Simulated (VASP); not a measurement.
# AlAs (strained zincblende): a r²SCAN single-point calculation in VASP

INCAR

```
PREC = Accurate
ISIF = 2
IBRION = -1
LCHARG = .TRUE.
LREAL = .FALSE.
LASPH = .TRUE.
SIGMA = 0.01
NSW = 0
ALGO = Normal
NBANDS = 11
ISMEAR = 0
LELF = .TRUE.
LWAVE = .FALSE.
METAGGA = R2SCAN
ENCUT = 520
EDIFF = 1E-7
NELM = 120
```

KPOINTS

```
KPOINTS created by Atomic Simulation Environment
0
Gamma
8 8 8
0 0 0
```

KPOINTS_OPT

```
special points
7
Reciprocal
0.0000000000 0.0000000000 0.0000000000 1
-0.5000000000 -0.5000000000 0.0000000000 1
-0.3750000000 -0.3750000000 0.2500000000 1
-0.3750000000 0.0000000000 0.3750000000 1
0.0000000000 0.0000000000 0.5000000000 1
-0.5000000000 -0.2500000000 0.2500000000 1
0.0000000000 0.5000000000 0.5000000000 1
```

POSCAR

```
Al As
 1.0000000000000000
     0.0000000000000000    2.8105353913000002    2.8656608198000000
     2.8105353913000002    0.0000000000000000    2.8656608198000000
     2.8105353913000002    2.8105353913000002    0.0000000000000000
 Al  As
   1   1
Cartesian
  0.0000000000000000  0.0000000000000000  0.0000000000000000
  1.4052676956500001  1.4052676956500001  1.4328304099000000
```

VASP ran with the recommended PBE PAW datasets (8 valence electrons in the cell).

Command

```
mpirun -np 1 vasp_std
```

OSZICAR

```
N       E                     dE             d eps       ncg     rms          rms(c)
DAV:   1     0.130261881038E+01    0.13026E+01   -0.30577E+03  1298   0.561E+02
DAV:   2    -0.228811407507E+02   -0.24184E+02   -0.22965E+02  1679   0.926E+01
DAV:   3    -0.239247678537E+02   -0.10436E+01   -0.10417E+01  1641   0.190E+01
DAV:   4    -0.239330759452E+02   -0.83081E-02   -0.83074E-02  1519   0.203E+00
DAV:   5    -0.239332418183E+02   -0.16587E-03   -0.16587E-03  1621   0.277E-01    0.438E+00
DAV:   6    -0.226830118126E+02    0.12502E+01   -0.63386E-01  1449   0.354E+00    0.254E+00
DAV:   7    -0.226859526411E+02   -0.29408E-02   -0.18347E-01  1433   0.199E+00    0.104E+00
DAV:   8    -0.226921223925E+02   -0.61698E-02   -0.11711E-02  1596   0.678E-01    0.191E-01
DAV:   9    -0.226919865827E+02    0.13581E-03   -0.13670E-03  1555   0.161E-01    0.130E-01
DAV:  10    -0.226920258823E+02   -0.39300E-04   -0.12374E-04  1514   0.853E-02    0.407E-02
DAV:  11    -0.226920228299E+02    0.30525E-05   -0.87636E-06  1503   0.143E-02    0.208E-02
DAV:  12    -0.226920238525E+02   -0.10226E-05   -0.47000E-06  1507   0.897E-03    0.414E-03
DAV:  13    -0.226920240775E+02   -0.22507E-06   -0.69016E-07  1430   0.352E-03    0.653E-04
DAV:  14    -0.226920239957E+02    0.81811E-07   -0.23219E-08   841   0.961E-04
   1 F= -.22692024E+02 E0= -.22692024E+02  d E =-.339792E-64
       N       E                     dE             ncg
DAV:   1     0.451507790167E+03   -0.16698E+04      154
DAV:   2     0.285732434103E+03   -0.16578E+03      224
DAV:   3     0.280483973465E+03   -0.52485E+01      216
DAV:   4     0.280451014261E+03   -0.32959E-01      205
DAV:   5     0.280450342950E+03   -0.67131E-03      192
DAV:   6     0.280450319134E+03   -0.23816E-04      205
DAV:   7     0.280450318195E+03   -0.93881E-06      198
DAV:   8     0.280450318161E+03   -0.33769E-07      181
```

From OUTCAR

```
k-points           NKPTS =     59   k-points in BZ     NKDIM =     59   number of bands    NBANDS=     11

   NELECT =       8.0000    total number of electrons

   dimension x,y,z NGX =    30 NGY =   30 NGZ =   30
   dimension x,y,z NGXF=    60 NGYF=   60 NGZF=   60

  energy-cutoff  :      520.00
  volume of cell :       45.27
      direct lattice vectors                 reciprocal lattice vectors
     0.000000000  2.810535391  2.865660820    -0.177902047  0.177902047  0.174479826
     2.810535391  0.000000000  2.865660820     0.177902047 -0.177902047  0.174479826
     2.810535391  2.810535391  0.000000000     0.177902047  0.177902047 -0.174479826

 k-points in reciprocal lattice and weights: KPOINTS created by Atomic Simulation Env
   0.00000000  0.00000000  0.00000000       0.002
   0.12500000 -0.00000000  0.00000000       0.016
   0.25000000 -0.00000000  0.00000000       0.016
   0.37500000 -0.00000000  0.00000000       0.016
   0.50000000 -0.00000000  0.00000000       0.008
   0.12500000  0.12500000  0.00000000       0.004
   0.25000000  0.12500000  0.00000000       0.016
   0.37500000  0.12500000  0.00000000       0.016
   ...

 E-fermi :   3.8321

 k-point     1 :       0.0000    0.0000    0.0000
  band No.  band energies     occupation
      1      -8.6490      2.00000
      2       3.6113      2.00000
      3       3.7148      2.00000
      4       3.7148      2.00000
      5       6.3995      0.00000
      6       8.3848      0.00000
      7       8.3848      0.00000
      8       8.4183      0.00000
      9      13.0137      0.00000
     10      13.3892      0.00000
     11      13.4379      0.00000

 k-point     2 :       0.1250   -0.0000    0.0000
  band No.  band energies     occupation
      1      -8.4883      2.00000
      2       2.2910      2.00000
      3       3.4731      2.00000
      4       3.5599      2.00000
      5       7.0597      0.00000
      6       8.6811      0.00000
      7       8.6836      0.00000
      8       8.8832      0.00000
      9      12.4708      0.00000
     10      12.7554      0.00000
     11      14.1508      0.00000

 k-point     3 :       0.2500   -0.0000    0.0000
  band No.  band energies     occupation
      1      -8.0426      2.00000
      2       0.2639      2.00000
      3       3.1262      2.00000
      4       3.2510      2.00000
      5       6.8231      0.00000
      6       9.0045      0.00000
      7       9.0779      0.00000
      8      10.7625      0.00000
      9      12.4953      0.00000
     10      12.5776      0.00000
     11      13.8763      0.00000

 k-point     4 :       0.3750   -0.0000    0.0000
  band No.  band energies     occupation
      1      -7.4663      2.00000
      2      -1.3569      2.00000
      3       2.8467      2.00000
      4       3.0025      2.00000
      5       6.4626      0.00000
      6       8.8456      0.00000
      7       8.9863      0.00000
      8      12.0556      0.00000
      9      13.8775      0.00000
     10      13.9287      0.00000
     11      14.3129      0.00000

 k-point     5 :       0.5000   -0.0000    0.0000
  band No.  band energies     occupation
      1      -7.1584      2.00000
      2      -2.0236      2.00000
      3       2.7445      2.00000
      4       2.9119      2.00000
      5       6.3282      0.00000
      6       8.7174      0.00000
      7       8.8680      0.00000
      8      12.0900      0.00000
      9      15.7180      0.00000
     10      15.9515      0.00000
     11      16.1838      0.00000

 k-point     6 :       0.1250    0.1250    0.0000
  band No.  band energies     occupation
      1      -8.4393      2.00000
      2       2.3059      2.00000
      3       3.2198      2.00000
      4       3.2198      2.00000
      5       7.7331      0.00000
      6       7.7985      0.00000
      7       9.2232      0.00000
      8       9.2232      0.00000
      9      11.3799      0.00000
     10      13.6733      0.00000
     11      14.5008      0.00000

 k-point     7 :       0.2500    0.1250    0.0000
  band No.  band energies     occupation
      1      -8.0904      2.00000
      2       0.7870      2.00000
      3       2.8209      2.00000
      4       2.8358      2.00000
      5       7.5373      0.00000
      6       8.3630      0.00000
      7       9.7483      0.00000
      8       9.8919      0.00000
      9      11.7291      0.00000
     10      13.6760      0.00000
     11      15.2101      0.00000

 k-point     8 :       0.3750    0.1250    0.0000
  band No.  band energies     occupation
      1      -7.5443      2.00000
      2      -0.8442      2.00000
      3       2.2957      2.00000
      4       2.6182      2.00000
      5       7.2726      0.00000
      6       8.6106      0.00000
      7       9.8903      0.00000
      8      10.5272      0.00000
      9      13.5079      0.00000
     10      14.6472      0.00000
     11      14.9200      0.00000

 k-point     9 :       0.5000    0.1250    0.0000
  band No.  band energies     occupation
      1      -7.1003      2.00000
      2      -1.8276      2.00000
      3       1.8879      2.00000
      4       2.6372      2.00000
      5       7.1517      0.00000
      6       8.5018      0.00000
      7       9.5356      0.00000
      8      12.2261      0.00000
      9      13.9062      0.00000
     10      15.8196      0.00000
     11      16.1201      0.00000

 k-point    10 :      -0.3750    0.1250    0.0000
  band No.  band energies     occupation
      1      -7.1980      2.00000
      2      -1.6174      2.00000
      3       1.7422      2.00000
      4       2.8781      2.00000
      5       7.2615      0.00000
      6       8.6813      0.00000
      7       9.3268      0.00000
      8      12.2251      0.00000
      9      13.4169      0.00000
     10      14.3190      0.00000
     11      16.1304      0.00000

 k-point    11 :      -0.2500    0.1250    0.0000
  band No.  band energies     occupation
      1      -7.7223      2.00000
      2      -0.3565      2.00000
      3       1.9278      2.00000
      4       3.2525      2.00000
      5       7.5618      0.00000
      6       9.0162      0.00000
      7       9.2115      0.00000
      8      10.6691      0.00000
      9      11.8479      0.00000
     10      14.2636      0.00000
     11      15.3510      0.00000

 k-point    12 :      -0.1250    0.1250    0.0000
  band No.  band energies     occupation
      1      -8.2267      2.00000
      2       1.2435      2.00000
      3       2.5517      2.00000
      4       3.5679      2.00000
      5       7.7177      0.00000
      6       8.5231      0.00000
      7       8.8121      0.00000
      8       9.9532      0.00000
      9      11.7631      0.00000
     10      13.0809      0.00000
     11      15.1532      0.00000

 k-point    13 :       0.2500    0.2500    0.0000
  band No.  band energies     occupation
      1      -7.8514      2.00000
      2       0.4010      2.00000
      3       2.3702      2.00000
      4       2.3702      2.00000
      5       6.7333      0.00000
      6       7.9362      0.00000
      7      11.0633      0.00000
      8      11.0633      0.00000
      9      11.6718      0.00000
     10      14.5248      0.00000
     11      16.7874      0.00000

 k-point    14 :       0.3750    0.2500    0.0000
  band No.  band energies     occupation
      1      -7.3947      2.00000
      2      -0.6509      2.00000
      3       1.7027      2.00000
      4       2.0981      2.00000
      5       6.6611      0.00000
      6       7.9772      0.00000
      7      10.8768      0.00000
      8      11.5731      0.00000
      9      14.0168      0.00000
     10      15.4180      0.00000
     11      16.8968      0.00000

 k-point    15 :       0.5000    0.2500    0.0000
  band No.  band energies     occupation
      1      -6.9360      2.00000
      2      -1.4870      2.00000
      3       0.8643      2.00000
      4       2.1041      2.00000
      5       6.7291      0.00000
      6       9.4568      0.00000
      7      10.6329      0.00000
      8      11.2238      0.00000
      9      14.7422      0.00000
     10      15.8769      0.00000
     11      17.4440      0.00000

 k-point    16 :      -0.3750    0.2500    0.0000
  band No.  band energies     occupation
      1      -6.8551      2.00000
      2      -1.5693      2.00000
      3       0.4072      2.00000
      4       2.3834      2.00000
      5       7.0621      0.00000
      6      10.0791      0.00000
      7      10.7549      0.00000
      8      11.8866      0.00000
      9      13.0339      0.00000
     10      13.3794      0.00000
     11      17.0161      0.00000

 ...

  Total        0.3401240      0.3401240     -0.0112059      0.0000000      0.0000000      0.0000000
  in kB       12.0369103     12.0369103     -0.3965752      0.0000000      0.0000000      0.0000000
  external PRESSURE =       7.8924151 kB  Pullay stress =       0.0000000 kB

 POSITION                                       TOTAL-FORCE (eV/Angst)
 -----------------------------------------------------------------------------------
      0.00000      0.00000      0.00000         0.000000      0.000000      0.000000
      1.40527      1.40527      1.43283        -0.000000     -0.000000     -0.000000
 -----------------------------------------------------------------------------------
    total drift:                               -0.000001     -0.000001     -0.000002

  FREE ENERGIE OF THE ION-ELECTRON SYSTEM (eV)
  ---------------------------------------------------
  free  energy   TOTEN  =       -22.6920239957 eV

  energy  without entropy=      -22.6920239957  energy(sigma->0) =      -22.69202400
```

```
gap between bands v and c : 1.72 eV
least direct gap          : 2.68 eV
pressure                  : 0.8 GPa
```

Band v is the last that the valence electrons fill when counted band by band, and c is the next.

The run took about 99 s on one core of a shared host (Intel Xeon Platinum 8488C) and held 0.19 GiB at most.
